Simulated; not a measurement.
Level of theory: DFT PBE, scalar-relativistic, plane waves, PAW. Settings: cutoff 420 eV, Γ-centred meshes spaced at most about 0.3 Å⁻¹, and about 0.25 Å⁻¹ or finer for metals (2π included), Gaussian smearing. No spin polarisation.

Each guess is relaxed in cell and atoms at zero pressure, on a coarse mesh first where it starts far from rest and then on a converged one. The steps can't lower the symmetry of the start, but it can rise. Energies are static (0 K, no zero-point motion).

Two unrelaxed guesses for LiSc4:

A.

```
Li Sc
1.0
     4.70848    0.00000    0.00000
     0.00000    4.70848    0.00000
     0.00000    0.00000    4.70848
Li Sc
1 4
Direct
  0.00000 0.00000 0.00000
  0.24378 0.75622 0.75622
  0.75622 0.24378 0.75622
  0.75622 0.75622 0.24378
  0.24378 0.24378 0.24378
```

B.

```
Li Sc
1.0
     4.41256    0.00000    0.00000
     0.00000    4.41256    0.00000
     0.00000    0.00000    4.41256
Li Sc
1 4
Direct
  0.00000 0.00000 0.00000
  0.00000 0.50000 0.50000
  0.50000 0.00000 0.50000
  0.50000 0.50000 0.00000
  0.50000 0.50000 0.50000
```

Question: Where do they end, and which end is lower?

Answer: A ends lower, by 288 meV/atom. A: P-43m at 20.9 Å³/atom → P-43m at 24.2 Å³/atom; B: Pm-3m at 17.2 Å³/atom → Pm-3m at 28.6 Å³/atom. Counting all near atoms (those within 1.25 times the shortest distance at each site; a plus sign parts nearer from farther groups; a slash parts the counts of unlike sites), the end of A has Li 4, Sc 1+3 and the end of B has Li 12+8, Sc 2/6. End of A. Conventional cell: a = 4.944 Å. Around Li lie 4 Sc at 2.44 Å; Sc has 1 Li at 2.44 Å, 3 Sc at 3.00 Å and 6 Sc at 3.53 Å. End of B. Conventional cell: a = 5.230 Å. Li has 12 Sc at 3.70 Å; Sc on a site of symmetry 4/mmm is surrounded by 2 Sc at 2.61 Å, 4 Li at 3.70 Å and 8 Sc at 3.70 Å; Sc on a site of symmetry m-3m is surrounded by 6 Sc at 2.61 Å.

Ends held by symmetry can be saddle points. Even the lowest of the cells shown lies +0.48 eV/atom against the elements. Some candidate types were left out of the draw beforehand, so a known form may be missing.
